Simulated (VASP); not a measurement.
# BaF2 in VASP: one cell, several levels of theory, part 2 of 2

VASP 6.6.1, plane waves, PAW. The steps go on from the part before.

### Step 3. Single point with r2SCAN

INCAR reads:

```
ENCUT = 520.000000
SIGMA = 0.010000
EDIFF = 1.00e-07
ALGO = Normal
METAGGA = R2SCAN
PREC = Accurate
IBRION = -1
ISIF = 2
ISMEAR = 0
NBANDS = 19
NELM = 120
NSW = 0
LASPH = .TRUE.
LCHARG = .FALSE.
LWAVE = .FALSE.
LREAL = .FALSE.
```

KPOINTS reads:

```
KPOINTS created by Atomic Simulation Environment
0
Gamma
8 8 8
0 0 0
```

KPOINTS_OPT reads:

```
special points
7
Reciprocal
0.0000000000 0.0000000000 0.0000000000 1
0.5000000000 0.0000000000 0.5000000000 1
0.6250000000 0.2500000000 0.6250000000 1
0.3750000000 0.3750000000 0.7500000000 1
0.5000000000 0.5000000000 0.5000000000 1
0.5000000000 0.2500000000 0.7500000000 1
0.0000000000 0.2187500000 -0.2187500000 1
```

POSCAR reads:

```
Ba F
 1.0000000000000000
     0.0000000000000000    3.0971637720000000    3.0971637720000000
     3.0042488588000000    0.0000000000000000    3.0971637720000000
     3.0042488588000000    3.0971637720000000    0.0000000000000000
 Ba  F
   1   2
Cartesian
  0.0000000000000000  0.0000000000000000  0.0000000000000000
  1.5021244293999998  1.5485818860000000  1.5485818860000000
  4.5063732881999998  4.6457456580000009  4.6457456580000001
```

The run is started by

```console
mpirun -np 1 vasp_std
```

Printed to the terminal (iteration lines stand in OSZICAR):

```text
POSCAR found type information on POSCAR BaF
 POSCAR found :  2 types and       3 ions
 -----------------------------------------------------------------------------
|                                                                             |
|                                                                             |
|     You enforced a specific xc type in the INCAR file but a different       |
|     I HOPE YOU KNOW WHAT YOU ARE DOING!                                     |
|                                                                             |
 -----------------------------------------------------------------------------

 LDA part: xc-table for (None), standard interpolation
 POSCAR, INCAR and KPOINTS ok, starting setup
 FFT: planning ... GRIDC
 FFT: planning ... GRID_SOFT
 FFT: planning ... GRID
 WAVECAR not read
 entering main loop
 Start KPOINTS_OPT (optional k-point list driver)
k-point batch [1-7\7]
```

OSZICAR:

```text
N       E                     dE             d eps       ncg     rms          rms(c)
DAV:   1     0.115615866029E+03    0.11562E+03   -0.13482E+04  2242   0.122E+03
DAV:   2    -0.466278639771E+02   -0.16224E+03   -0.15698E+03  2730   0.273E+02
DAV:   3    -0.540646606321E+02   -0.74368E+01   -0.74044E+01  2942   0.583E+01
DAV:   4    -0.541696607953E+02   -0.10500E+00   -0.10481E+00  2744   0.675E+00
DAV:   5    -0.541723047193E+02   -0.26439E-02   -0.26437E-02  2669   0.795E-01    0.809E+00
DAV:   6    -0.449685294941E+02    0.92038E+01   -0.34383E+00  2528   0.168E+01    0.348E+00
DAV:   7    -0.450168158565E+02   -0.48286E-01   -0.12572E+00  2597   0.822E+00    0.253E+00
DAV:   8    -0.452572588576E+02   -0.24044E+00   -0.16787E+00  2284   0.995E+00    0.343E+00
DAV:   9    -0.450376612032E+02    0.21960E+00   -0.63585E-01  2323   0.583E+00    0.683E-01
DAV:  10    -0.450287768452E+02    0.88844E-02   -0.81364E-02  2490   0.216E+00    0.254E-01
DAV:  11    -0.450288424521E+02   -0.65607E-04   -0.30492E-03  2307   0.416E-01    0.132E-01
DAV:  12    -0.450289031470E+02   -0.60695E-04   -0.19922E-04  2475   0.123E-01    0.716E-02
DAV:  13    -0.450288459994E+02    0.57148E-04   -0.33563E-04  2558   0.132E-01    0.198E-02
DAV:  14    -0.450288454996E+02    0.49978E-06   -0.80121E-06  2467   0.223E-02    0.692E-03
DAV:  15    -0.450288450268E+02    0.47281E-06   -0.20913E-06  2562   0.108E-02    0.147E-03
DAV:  16    -0.450288449955E+02    0.31314E-07   -0.55601E-08  1770   0.200E-03
   1 F= -.45028845E+02 E0= -.45028845E+02  d E =-.119863E-43
       N       E                     dE             ncg
DAV:   1     0.169845038269E+04   -0.50456E+04      266
DAV:   2     0.569918558686E+03   -0.11285E+04      333
DAV:   3     0.512064096463E+03   -0.57854E+02      323
DAV:   4     0.511045922355E+03   -0.10182E+01      335
DAV:   5     0.511017244014E+03   -0.28678E-01      326
DAV:   6     0.511016529663E+03   -0.71435E-03      332
DAV:   7     0.511016496100E+03   -0.33562E-04      334
DAV:   8     0.511016494300E+03   -0.18002E-05      247
DAV:   9     0.511016494204E+03   -0.96084E-07      214
```

From OUTCAR:

```text
k-points           NKPTS =     59   k-points in BZ     NKDIM =     59   number of bands    NBANDS=     19

   NELECT =      24.0000    total number of electrons

   dimension x,y,z NGX =    36 NGY =   32 NGZ =   32
   dimension x,y,z NGXF=    72 NGYF=   64 NGZF=   64

  energy-cutoff  :      520.00
  volume of cell :       57.64
      direct lattice vectors                 reciprocal lattice vectors
     0.000000000  3.097163772  3.097163772    -0.166430953  0.161438024  0.161438024
     3.004248859  0.000000000  3.097163772     0.166430953 -0.161438024  0.161438024
     3.004248859  3.097163772  0.000000000     0.166430953  0.161438024 -0.161438024

 k-points in reciprocal lattice and weights: KPOINTS created by Atomic Simulation Env
   0.00000000  0.00000000  0.00000000       0.002
   0.12500000  0.00000000  0.00000000       0.016
   0.25000000  0.00000000  0.00000000       0.016
   0.37500000  0.00000000  0.00000000       0.016
   0.50000000  0.00000000  0.00000000       0.008
   0.12500000  0.12500000  0.00000000       0.008
   0.25000000  0.12500000  0.00000000       0.031
   0.37500000  0.12500000  0.00000000       0.031
[... 51 more k-points ...]

 E-fermi :  -2.3229

 k-point     1 :       0.0000    0.0000    0.0000
  band No.  band energies     occupation
      1     -26.0337      2.00000
      2     -22.5889      2.00000
      3     -22.3899      2.00000
      4     -10.3113      2.00000
      5     -10.3111      2.00000
      6     -10.3078      2.00000
      7      -4.0554      2.00000
      8      -4.0178      2.00000
      9      -4.0178      2.00000
     10      -2.5764      2.00000
     11      -2.5763      2.00000
     12      -2.4816      2.00000
     13       5.0070      0.00000
     14       7.4139      0.00000
     15       7.7333      0.00000
     16       9.9828      0.00000
     17       9.9832      0.00000
     18      10.2807      0.00000
     19      13.8313      0.00000

 k-point     2 :       0.1250    0.0000    0.0000
  band No.  band energies     occupation
      1     -25.9916      2.00000
      2     -22.6041      2.00000
      3     -22.4412      2.00000
      4     -10.3451      2.00000
      5     -10.3422      2.00000
      6     -10.3336      2.00000
      7      -3.9732      2.00000
      8      -3.9506      2.00000
      9      -3.8496      2.00000
     10      -2.6669      2.00000
     11      -2.5911      2.00000
     12      -2.5258      2.00000
     13       5.3598      0.00000
     14       7.4199      0.00000
     15       7.6940      0.00000
     16       9.8297      0.00000
     17      10.0029      0.00000
     18      10.2384      0.00000
     19      13.2430      0.00000

 k-point     3 :       0.2500    0.0000    0.0000
  band No.  band energies     occupation
      1     -25.8839      2.00000
      2     -22.6631      2.00000
      3     -22.5504      2.00000
      4     -10.4252      2.00000
      5     -10.4145      2.00000
      6     -10.3870      2.00000
      7      -3.8017      2.00000
      8      -3.8010      2.00000
      9      -3.4250      2.00000
     10      -2.8824      2.00000
     11      -2.6119      2.00000
     12      -2.5863      2.00000
     13       6.1642      0.00000
     14       7.4459      0.00000
     15       7.6212      0.00000
     16       9.3763      0.00000
     17      10.0776      0.00000
     18      10.2273      0.00000
     19      12.2878      0.00000

 k-point     4 :       0.3750    0.0000    0.0000
  band No.  band energies     occupation
      1     -25.7660      2.00000
      2     -22.7808      2.00000
      3     -22.6113      2.00000
      4     -10.4969      2.00000
      5     -10.4837      2.00000
      6     -10.4355      2.00000
      7      -3.6784      2.00000
      8      -3.6445      2.00000
      9      -3.0903      2.00000
     10      -2.9679      2.00000
     11      -2.6209      2.00000
     12      -2.6044      2.00000
     13       6.9570      0.00000
     14       7.4864      0.00000
     15       7.5730      0.00000
     16       8.6202      0.00000
     17      10.2007      0.00000
     18      10.2530      0.00000
     19      12.3273      0.00000

 k-point     5 :       0.5000    0.0000    0.0000
  band No.  band energies     occupation
      1     -25.7134      2.00000
      2     -22.8426      2.00000
      3     -22.6271      2.00000
      4     -10.5246      2.00000
      5     -10.5116      2.00000
      6     -10.4543      2.00000
      7      -3.6369      2.00000
      8      -3.5862      2.00000
      9      -3.1400      2.00000
     10      -2.8035      2.00000
     11      -2.6269      2.00000
     12      -2.5909      2.00000
     13       7.5069      0.00000
     14       7.5277      0.00000
     15       7.6982      0.00000
     16       7.7829      0.00000
     17      10.2712      0.00000
     18      10.2722      0.00000
     19      12.8582      0.00000

 k-point     6 :       0.1250    0.1250    0.0000
  band No.  band energies     occupation
      1     -25.9779      2.00000
      2     -22.6065      2.00000
      3     -22.4615      2.00000
      4     -10.3832      2.00000
      5     -10.3764      2.00000
      6     -10.2836      2.00000
      7      -3.9389      2.00000
      8      -3.8794      2.00000
      9      -3.8420      2.00000
     10      -2.8254      2.00000
     11      -2.5529      2.00000
     12      -2.4614      2.00000
     13       5.4468      0.00000
     14       7.2955      0.00000
     15       7.8429      0.00000
     16       9.6195      0.00000
     17      10.0474      0.00000
     18      10.3194      0.00000
     19      13.8715      0.00000

 k-point     7 :       0.2500    0.1250    0.0000
  band No.  band energies     occupation
      1     -25.8917      2.00000
      2     -22.6410      2.00000
      3     -22.5620      2.00000
      4     -10.4663      2.00000
      5     -10.4471      2.00000
      6     -10.2908      2.00000
      7      -3.7876      2.00000
      8      -3.7370      2.00000
      9      -3.5088      2.00000
     10      -3.0557      2.00000
     11      -2.5638      2.00000
     12      -2.4851      2.00000
     13       5.9730      0.00000
     14       7.3180      0.00000
     15       7.9285      0.00000
     16       9.2151      0.00000
     17      10.1253      0.00000
     18      10.3442      0.00000
     19      12.9162      0.00000

 k-point     8 :       0.3750    0.1250    0.0000
  band No.  band energies     occupation
      1     -25.7751      2.00000
      2     -22.7433      2.00000
      3     -22.6370      2.00000
      4     -10.5392      2.00000
      5     -10.5070      2.00000
      6     -10.3512      2.00000
      7      -3.6150      2.00000
      8      -3.5888      2.00000
      9      -3.2267      2.00000
     10      -3.0693      2.00000
     11      -2.5930      2.00000
     12      -2.5445      2.00000
     13       6.3590      0.00000
     14       7.6510      0.00000
     15       7.8897      0.00000
     16       8.8133      0.00000
     17      10.2463      0.00000
     18      10.3624      0.00000
     19      12.3871      0.00000

 k-point     9 :       0.5000    0.1250    0.0000
  band No.  band energies     occupation
      1     -25.6975      2.00000
      2     -22.8328      2.00000
      3     -22.6616      2.00000
      4     -10.5643      2.00000
      5     -10.5251      2.00000
      6     -10.4245      2.00000
      7      -3.5300      2.00000
      8      -3.5007      2.00000
      9      -3.2742      2.00000
     10      -2.8094      2.00000
     11      -2.6186      2.00000
     12      -2.5740      2.00000
     13       6.5884      0.00000
     14       7.6919      0.00000
     15       7.8550      0.00000
     16       8.6097      0.00000
     17      10.3080      0.00000
     18      10.3676      0.00000
     19      12.7607      0.00000

 k-point    10 :      -0.3750    0.1250    0.0000
  band No.  band energies     occupation
      1     -25.7148      2.00000
      2     -22.8108      2.00000
      3     -22.6575      2.00000
      4     -10.5322      2.00000
      5     -10.5027      2.00000
      6     -10.4615      2.00000
      7      -3.5476      2.00000
      8      -3.5104      2.00000
      9      -3.2305      2.00000
     10      -2.8861      2.00000
     11      -2.6893      2.00000
     12      -2.5179      2.00000
     13       6.6961      0.00000
     14       7.5308      0.00000
     15       7.7928      0.00000
     16       8.7533      0.00000
     17      10.2265      0.00000
     18      10.4301      0.00000
     19      12.6509      0.00000

[... the tables of k-points 11 to 59 left out ...]

  Total        1.4690252      0.9633787      0.9633787      0.0000000      0.0000000     -0.0000000
  in kB       40.8362259     26.7801729     26.7801729      0.0000000      0.0000000     -0.0000000
  external PRESSURE =      31.4655239 kB  Pullay stress =       0.0000000 kB

 POSITION                                       TOTAL-FORCE (eV/Angst)
 -----------------------------------------------------------------------------------
      0.00000      0.00000      0.00000         0.000000      0.000000     -0.000000
      1.50212      1.54858      1.54858        -0.000000     -0.000000     -0.000000
      4.50637      4.64575      4.64575         0.000000      0.000000      0.000000
 -----------------------------------------------------------------------------------
    total drift:                                0.000000      0.000000      0.000000

  FREE ENERGIE OF THE ION-ELECTRON SYSTEM (eV)
  ---------------------------------------------------
  free  energy   TOTEN  =       -45.0288449955 eV

  energy  without entropy=      -45.0288449955  energy(sigma->0) =      -45.02884500
```

Hardware: 1 MPI rank of Intel Xeon Platinum 8488C, shared host.

The levels at the points of KPOINTS_OPT are read from vasprun.xml.

Levels at the named points, in eV from the top of band v (v: the last filled band by count, c: the next):

```
point    v−1      v     c    c+1
    Γ  -0.17  -0.07  7.42   9.82
    X  -0.32  -0.25  7.68   9.88
    U  -0.31  -0.21  8.01  10.26
    K  -0.31  -0.21  8.01  10.26
    L  -0.22  -0.18  9.92   9.94
    W  -0.38  -0.31  8.10  10.49
```

The r2SCAN gap is 7.42 eV and indirect ((0.00, 0.22, -0.22) to Γ), with 7.49 eV as the least direct one. Pressure: 3.15 GPa; the forces vanish within 0.01 eV/Å.

### Step 4. Summary

The summary covers parts 1 to 2.

| level | gap (eV) | pressure (GPa) | unnamed code: gap (eV) | unnamed code: pressure (GPa) |
| --- | --- | --- | --- | --- |
| PBE | 6.86 | 4.66 | 6.93 | 3.40 |
| r2SCAN | 7.42 | 3.15 | 7.50 | 1.99 |

The gap runs from 6.86 eV (PBE) to 7.42 eV (r2SCAN). Spin-orbit coupling is left out, though the cell holds Ba (Z = 56). The pressure is highest with PBE (4.7 GPa) and lowest with r2SCAN (3.1 GPa), which orders the cells that they would relax to. The two programs agree on the gap within 0.09 eV, far less than the spread between functionals. The two codes have different PAW datasets and cutoffs.

Wall times with 3 atoms in the input: PBE single point, 51 s; r2SCAN single point, 2.7 min. They ran on one MPI rank of Intel Xeon Platinum 8488C. The times give a sense of scale, and aren't a controlled comparison. The machines were shared with other jobs, which can slow a run.
